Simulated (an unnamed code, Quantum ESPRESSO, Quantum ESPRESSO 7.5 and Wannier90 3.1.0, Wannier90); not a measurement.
# straight chain of alternating Au and Ag, spacing 2.58 Å: Wannier functions and conductance

How many channels does the wire offer, and does a small Wannier basis get them right? The wire: straight chain of alternating Au and Ag, spacing 2.58 Å.

Calculated with Quantum ESPRESSO 7.5 and Wannier90 3.1.0; plane-wave DFT, PBE, PseudoDojo norm-conserving pseudopotentials (cross-check by the unnamed code with PAW datasets).

### Step 1. Starting point

The cell holds 2 atoms: 1 Au and 1 Ag. Its edges and angles: a = 8.000 Å, b = 8.000 Å, c = 5.150 Å, α = 90.0°, β = 90.0°, γ = 90.0°. Vacuum lies along a and b. The structure's axis is c.

### Step 2. Self-consistent run

Input file scf.in:

```
&control
  prefix = 'scf'
  outdir = './out'
  pseudo_dir = './pseudo'
  calculation = 'scf'
  tprnfor = .true.
/
&system
  ibrav = 0
  nat = 2
  ntyp = 2
  ecutwfc = 74
  ecutrho = 296
  occupations = 'smearing'
  smearing = 'mv'
  degauss = 0.005
/
&electrons
  conv_thr = 1e-07
  mixing_beta = 0.4
  electron_maxstep = 120
  mixing_mode = 'local-TF'
/
ATOMIC_SPECIES
  Au  196.9666  Au.dojo-sr-pbe-0.4.1-standard.upf
  Ag  107.8682  Ag.dojo-sr-pbe-0.4.1-standard.upf
CELL_PARAMETERS angstrom
  8.00000000000000 0.00000000000000 0.00000000000000
  0.00000000000000 8.00000000000000 0.00000000000000
  0.00000000000000 0.00000000000000 5.15020000000000
ATOMIC_POSITIONS crystal
  Au  0.000000000000 0.000000000000 0.000000000000
  Ag  0.000000000000 0.000000000000 0.500000000000
K_POINTS automatic
  1 1 12 0 0 0
```

Launch:

```sh
$ OMP_NUM_THREADS=1 mpirun -n 4 pw.x -nk 1 -in scf.in > scf.out
```

What it wrote:

```text
Program PWSCF v.7.5 starts
[citation notice left out]

     Parallel version (MPI & OpenMP), running on       4 processor cores
     Number of MPI processes:                 4
     Threads/MPI process:                     1

     MPI processes distributed on     1 nodes
[...]
Current dimensions of program PWSCF are:
     Max number of different atomic species (ntypx) = 10
     Max number of k-points (npk) =  40000
     Max angular momentum in pseudopotentials (lmaxx) =  4
     Message from routine setup:
     using ibrav=0 with symmetry is DISCOURAGED, use correct ibrav instead

     R & G space division:  proc/nbgrp/npool/nimage =       4
     Subspace diagonalization in iterative solution of the eigenvalue problem:
     a serial algorithm will be used

     Parallelization info
     --------------------
     sticks:   dense  smooth     PW     G-vecs:    dense   smooth      PW
     Min        1346    1346    363                47848    47848    6690
     Max        1347    1347    365                47851    47851    6691
     Sum        5385    5385   1457               191397   191397   26763

     Using Slab Decomposition

     bravais-lattice index     =            0
     lattice parameter (alat)  =      15.1178  a.u.
     unit-cell volume          =    2224.3374 (a.u.)^3
     number of atoms/cell      =            2
     number of atomic types    =            2
     number of electrons       =        38.00
     number of Kohn-Sham states=           23
     kinetic-energy cutoff     =      74.0000  Ry
     charge density cutoff     =     296.0000  Ry
     scf convergence threshold =      1.0E-07
     mixing beta               =       0.4000
     number of iterations used =            8  local-TF  mixing
     Exchange-correlation= PBE
                           (   1   4   3   4   0   0   0)

     celldm(1)=  15.117809  celldm(2)=   0.000000  celldm(3)=   0.000000
     celldm(4)=   0.000000  celldm(5)=   0.000000  celldm(6)=   0.000000

     crystal axes: (cart. coord. in units of alat)
               a(1) = (   1.000000   0.000000   0.000000 )
               a(2) = (   0.000000   1.000000   0.000000 )
               a(3) = (   0.000000   0.000000   0.643775 )

     reciprocal axes: (cart. coord. in units 2 pi/alat)
               b(1) = (  1.000000  0.000000  0.000000 )
               b(2) = (  0.000000  1.000000  0.000000 )
               b(3) = (  0.000000  0.000000  1.553338 )

     PseudoPot. # 1 for Au read from file:
     ./pseudo/Au.dojo-sr-pbe-0.4.1-standard.upf
     Pseudo is Norm-conserving + core correction, Zval = 19.0
     Generated using ONCVPSP code by D. R. Hamann
     Using radial grid of 1356 points,  7 beta functions with:
                l(1) =   0
                l(2) =   0
                l(3) =   1
                l(4) =   1
                l(5) =   2
                l(6) =   2
                l(7) =   3

     PseudoPot. # 2 for Ag read from file:
     ./pseudo/Ag.dojo-sr-pbe-0.4.1-standard.upf
     Pseudo is Norm-conserving + core correction, Zval = 19.0
     Generated using ONCVPSP code by D. R. Hamann
     Using radial grid of 1538 points,  6 beta functions with:
                l(1) =   0
                l(2) =   0
                l(3) =   1
                l(4) =   1
                l(5) =   2
                l(6) =   2

     atomic species   valence    mass     pseudopotential
     Au               19.00   196.96660     Au( 1.00)
     Ag               19.00   107.86820     Ag( 1.00)

     16 Sym. Ops., with inversion, found

   Cartesian axes

     site n.     atom                  positions (alat units)
         1        Au     tau(   1) = (   0.0000000   0.0000000   0.0000000  )
         2        Ag     tau(   2) = (   0.0000000   0.0000000   0.3218875  )

     number of k points=     7  Marzari-Vanderbilt smearing, width (Ry)=  0.0050
                       cart. coord. in units 2pi/alat
        k(    1) = (   0.0000000   0.0000000   0.0000000), wk =   0.1666667
        k(    2) = (   0.0000000   0.0000000   0.1294448), wk =   0.3333333
        k(    3) = (   0.0000000   0.0000000   0.2588896), wk =   0.3333333
        k(    4) = (   0.0000000   0.0000000   0.3883344), wk =   0.3333333
        k(    5) = (   0.0000000   0.0000000   0.5177792), wk =   0.3333333
        k(    6) = (   0.0000000   0.0000000   0.6472241), wk =   0.3333333
        k(    7) = (   0.0000000   0.0000000  -0.7766689), wk =   0.1666667

     Dense  grid:   191397 G-vectors     FFT dimensions: (  90,  90,  54)

     Estimated max dynamical RAM per process >      75.58 MB

     Estimated total dynamical RAM >     302.32 MB

     Initial potential from superposition of free atoms

     starting charge      37.9994, renormalised to      38.0000

     negative rho (up, down):  8.318E-07 0.000E+00
     Starting wfcs are   20 randomized atomic wfcs +    3 random wfcs

     total cpu time spent up to now is        0.7 secs

     per-process dynamical memory:    47.5 Mb

     Self-consistent Calculation

     iteration #  1     ecut=    74.00 Ry     beta= 0.40
     Davidson diagonalization with overlap
     ethr =  1.00E-02,  avg # of iterations =  5.6

     Threshold (ethr) on eigenvalues was too large:
     Diagonalizing with lowered threshold

     Davidson diagonalization with overlap
     ethr =  7.82E-05,  avg # of iterations =  4.6

     total cpu time spent up to now is        3.9 secs

     total energy              =    -606.24933771 Ry
     estimated scf accuracy    <       0.03145369 Ry

     iteration #  2     ecut=    74.00 Ry     beta= 0.40
[...]
total energy              =    -606.24259649 Ry
     estimated scf accuracy    <       0.01669498 Ry

     iteration #  3     ecut=    74.00 Ry     beta= 0.40
[...]
total energy              =    -606.24416030 Ry
     estimated scf accuracy    <       0.00170514 Ry

     iteration #  4     ecut=    74.00 Ry     beta= 0.40
[...]
total energy              =    -606.24446328 Ry
     estimated scf accuracy    <       0.00074251 Ry

     iteration #  5     ecut=    74.00 Ry     beta= 0.40
[...]
total energy              =    -606.24456651 Ry
     estimated scf accuracy    <       0.00002103 Ry

     iteration #  6     ecut=    74.00 Ry     beta= 0.40
[...]
total energy              =    -606.24457014 Ry
     estimated scf accuracy    <       0.00000463 Ry

     iteration #  7     ecut=    74.00 Ry     beta= 0.40
[...]
total energy              =    -606.24457106 Ry
     estimated scf accuracy    <       0.00000362 Ry

     iteration #  8     ecut=    74.00 Ry     beta= 0.40
[...]
total energy              =    -606.24457163 Ry
     estimated scf accuracy    <       0.00000029 Ry

     iteration #  9     ecut=    74.00 Ry     beta= 0.40
[...]
End of self-consistent calculation

          k = 0.0000 0.0000 0.0000 ( 23987 PWs)   bands (ev):

  -106.1671 -93.6107 -57.8186 -57.4481 -57.4481 -57.1457 -57.0825 -57.0825
    -8.1049  -6.6488  -6.6488  -5.8900  -5.8892  -4.5223  -4.3262  -4.3249
    -3.9567  -3.9567  -3.8773   0.4477   0.4477   1.2311   1.9244

          k = 0.0000 0.0000 0.1294 ( 23995 PWs)   bands (ev):

  -106.1671 -93.6107 -57.8154 -57.4480 -57.4480 -57.1491 -57.0826 -57.0826
    -8.0379  -6.6229  -6.6229  -5.8879  -5.8872  -4.5112  -4.3288  -4.3275
    -4.0135  -4.0135  -3.9089   0.5184   0.5184   0.6426   1.9974

          k = 0.0000 0.0000 0.2589 ( 23935 PWs)   bands (ev):

  -106.1671 -93.6107 -57.8066 -57.4479 -57.4479 -57.1586 -57.0827 -57.0827
    -7.8399  -6.5476  -6.5476  -5.8823  -5.8816  -4.4968  -4.3361  -4.3348
    -4.1696  -4.1696  -3.9871  -0.3387   0.7205   0.7205   2.1246

          k = 0.0000 0.0000 0.3883 ( 23923 PWs)   bands (ev):

  -106.1671 -93.6107 -57.7940 -57.4477 -57.4477 -57.1719 -57.0829 -57.0829
    -7.5211  -6.4305  -6.4305  -5.8746  -5.8740  -4.5658  -4.3896  -4.3896
    -4.3462  -4.3449  -4.0321  -1.2891   1.0311   1.0311   2.3178

          k = 0.0000 0.0000 0.5178 ( 23914 PWs)   bands (ev):

  -106.1671 -93.6107 -57.7809 -57.4475 -57.4475 -57.1859 -57.0831 -57.0831
    -7.1038  -6.2885  -6.2885  -5.8668  -5.8663  -4.8197  -4.6274  -4.6274
    -4.3563  -4.3550  -3.9509  -2.0959   1.4274   1.4274   2.5848

          k = 0.0000 0.0000 0.6472 ( 23922 PWs)   bands (ev):

  -106.1671 -93.6107 -57.7709 -57.4474 -57.4474 -57.1965 -57.0833 -57.0833
    -6.6437  -6.1575  -6.1575  -5.8610  -5.8606  -5.2013  -4.8248  -4.8248
    -4.3638  -4.3625  -3.7856  -2.6869   1.8928   1.8928   2.9274

[...]
the Fermi energy is    -3.2958 ev

!    total energy              =    -606.24457171 Ry
     estimated scf accuracy    <       0.00000006 Ry
     smearing contrib. (-TS)   =       0.00000000 Ry
     internal energy E=F+TS    =    -606.24457171 Ry

     The total energy is F=E-TS. E is the sum of the following terms:
     one-electron contribution =    -829.54097252 Ry
     hartree contribution      =     408.50065193 Ry
     xc contribution           =     -98.28613688 Ry
     ewald contribution        =     -86.91811424 Ry

     convergence has been achieved in   9 iterations

     Forces acting on atoms (cartesian axes, Ry/au):

     atom    1 type  1   force =     0.00000000    0.00000000    0.00000000
     atom    2 type  2   force =     0.00000000    0.00000000    0.00000000

     Total force =     0.000000     Total SCF correction =     0.000000

[...]
=------------------------------------------------------------------------------=
   JOB DONE.
=------------------------------------------------------------------------------=
```

It took 18 s on 4 MPI ranks of Arm Neoverse V2, shared host; peak memory 0.47 GiB; 71 s of CPU time.

Numbers from this step:

* free energy: -8248.3776 eV
* Fermi energy: -3.296 eV

The program's own clock; routines nest. Time by routine:

| routine | wall time (s) | calls |
| --- | --- | --- |
| PWSCF | 17.28 | 1 |
| electrons | 16.43 | 1 |
| c_bands | 11.71 | 10 |
| cegterg | 11.26 | 70 |
| fftw | 9.93 | 9986 |
| h_psi | 9.88 | 270 |
| vloc_psi | 8.95 | 270 |
| mix_rho | 2.45 | 10 |
| sum_band | 1.94 | 10 |
| ffts | 1.45 | 994 |
| init_run | 0.6 | 1 |
| calbec | 0.52 | 298 |
| wfcinit | 0.45 | 1 |
| h_psi:calbec | 0.45 | 270 |

The run needed 9 iterations to bring the estimated error under 1e-07 Ry.

### Step 3. Full uniform mesh without symmetry

Wannier90 needs the states on a whole uniform mesh, listed point by point, without symmetry.

nscf.in is the input of step 2 with these lines changed:

```diff
@@ -1,7 +1,6 @@
 &control
-  prefix = 'scf'
+  prefix = 'nscf'
   outdir = './out'
   pseudo_dir = './pseudo'
-  calculation = 'scf'
-  tprnfor = .true.
+  calculation = 'nscf'
 /
@@ -16,5 +15,8 @@
   degauss = 0.005
+  nosym = .true.
+  noinv = .true.
+  nbnd = 37
 /
 &electrons
-  conv_thr = 1e-07
+  conv_thr = 1e-09
   mixing_beta = 0.4
@@ -22,2 +24,3 @@
   mixing_mode = 'local-TF'
+  diago_full_acc = .true.
 /
@@ -33,3 +36,9 @@
   Ag  0.000000000000 0.000000000000 0.500000000000
-K_POINTS automatic
-  1 1 12 0 0 0
+K_POINTS crystal
+6
+  0.0000000000 0.0000000000 0.0000000000 0.1666666667
+  0.0000000000 0.0000000000 0.1666666667 0.1666666667
+  0.0000000000 0.0000000000 0.3333333333 0.1666666667
+  0.0000000000 0.0000000000 0.5000000000 0.1666666667
+  0.0000000000 0.0000000000 0.6666666667 0.1666666667
+  0.0000000000 0.0000000000 0.8333333333 0.1666666667
```

Launch:

```sh
$ cp -r out/scf.save out/nscf.save
$ cp out/scf.xml out/nscf.xml
$ OMP_NUM_THREADS=1 mpirun -n 4 pw.x -nk 1 -in nscf.in > nscf.out
```

What it wrote:

```text
[banner, memory and clock lines left out]
Program PWSCF v.7.5 starts
[citation notice left out]

[...]
bravais-lattice index     =            0
     lattice parameter (alat)  =      15.1178  a.u.
     unit-cell volume          =    2224.3374 (a.u.)^3
     number of atoms/cell      =            2
     number of atomic types    =            2
     number of electrons       =        38.00
     number of Kohn-Sham states=           37
     kinetic-energy cutoff     =      74.0000  Ry
     charge density cutoff     =     296.0000  Ry
     Exchange-correlation= PBE
                           (   1   4   3   4   0   0   0)

[...]
PseudoPot. # 1 for Au read from file:
     ./pseudo/Au.dojo-sr-pbe-0.4.1-standard.upf
     Pseudo is Norm-conserving + core correction, Zval = 19.0
     Generated using ONCVPSP code by D. R. Hamann
     Using radial grid of 1356 points,  7 beta functions with:
                l(1) =   0
                l(2) =   0
                l(3) =   1
                l(4) =   1
                l(5) =   2
                l(6) =   2
                l(7) =   3

     PseudoPot. # 2 for Ag read from file:
     ./pseudo/Ag.dojo-sr-pbe-0.4.1-standard.upf
     Pseudo is Norm-conserving + core correction, Zval = 19.0
     Generated using ONCVPSP code by D. R. Hamann
     Using radial grid of 1538 points,  6 beta functions with:
                l(1) =   0
                l(2) =   0
                l(3) =   1
                l(4) =   1
                l(5) =   2
                l(6) =   2

     atomic species   valence    mass     pseudopotential
     Au               19.00   196.96660     Au( 1.00)
     Ag               19.00   107.86820     Ag( 1.00)

     No symmetry found

[...]
number of k points=     6  Marzari-Vanderbilt smearing, width (Ry)=  0.0050
[...]
Dense  grid:   191397 G-vectors     FFT dimensions: (  90,  90,  54)

     The potential is recalculated from file :
     ./out/nscf.save/charge-density

     Starting wfcs are   20 randomized atomic wfcs +   17 random wfcs

     Band Structure Calculation
     Davidson diagonalization with overlap

     ethr =  2.63E-12,  avg # of iterations = 47.8

     End of band structure calculation

          k = 0.0000 0.0000 0.0000 ( 23987 PWs)   bands (ev):

  -106.1631 -93.6093 -57.8150 -57.4445 -57.4445 -57.1440 -57.0814 -57.0814
    -8.1033  -6.6475  -6.6475  -5.8892  -5.8885  -4.5217  -4.3239  -4.3226
    -3.9545  -3.9545  -3.8753   0.4478   0.4478   1.2318   1.9231   3.1731
     3.2414   4.8089   4.8089   5.0055   5.3604   5.9537   5.9537   7.4345
     7.8066   8.0863   8.0863   8.2168   8.2168

          k = 0.0000 0.0000 0.2589 ( 23935 PWs)   bands (ev):

  -106.1631 -93.6093 -57.8029 -57.4443 -57.4443 -57.1569 -57.0816 -57.0816
    -7.8384  -6.5463  -6.5463  -5.8816  -5.8809  -4.4960  -4.3339  -4.3326
    -4.1674  -4.1674  -3.9853  -0.3381   0.7206   0.7206   2.1232   3.3242
     4.9523   4.9731   4.9731   5.0138   5.0138   5.1486   5.5310   5.9023
     6.9738   8.4032   8.4032   8.6244   8.6630

[...]
the Fermi energy is    -3.3224 ev
     (compare with:    -3.2958 eV, computed in scf)

[...]
```

The job ended after 15 s (4 MPI ranks; peak memory 0.29 GiB; 61 s of CPU time).

Numbers from this step:

| Quantity | Value |
| --- | --- |
| Fermi energy | -3.322 eV |

The program's own clock; routines nest. Time by routine:

| routine | wall time (s) | calls |
| --- | --- | --- |
| PWSCF | 14.8 | 1 |
| electrons | 14.55 | 1 |
| c_bands | 14.55 | 1 |
| cegterg | 13.91 | 18 |
| h_psi | 10.62 | 311 |
| vloc_psi | 9.63 | 311 |
| fftw | 8.99 | 9234 |
| h_psi:calbec | 0.48 | 311 |
| calbec | 0.47 | 311 |
| add_vuspsi | 0.45 | 311 |
| cdiaghg | 0.35 | 293 |
| init_run | 0.15 | 1 |
| g_psi | 0.09 | 287 |
| potinit | 0.06 | 1 |

(Part 1 of 5 ends here.)

[Logs are printed without paths, hosts, clocks, repeated set-up lines and the standing remarks that a program may print on its own settings, such as how far it seeks lower states.]

[Hosts, paths, dates, database ids (printed as entryN), source tags and the programs' standing remarks are cut or masked in the printed files.]

[Maps of the electrostatic potential energy from the unnamed code leave out the sawtooth potential of an applied field or a dipole correction, so their vacuum need not be flat; planar profiles and work functions include it.]
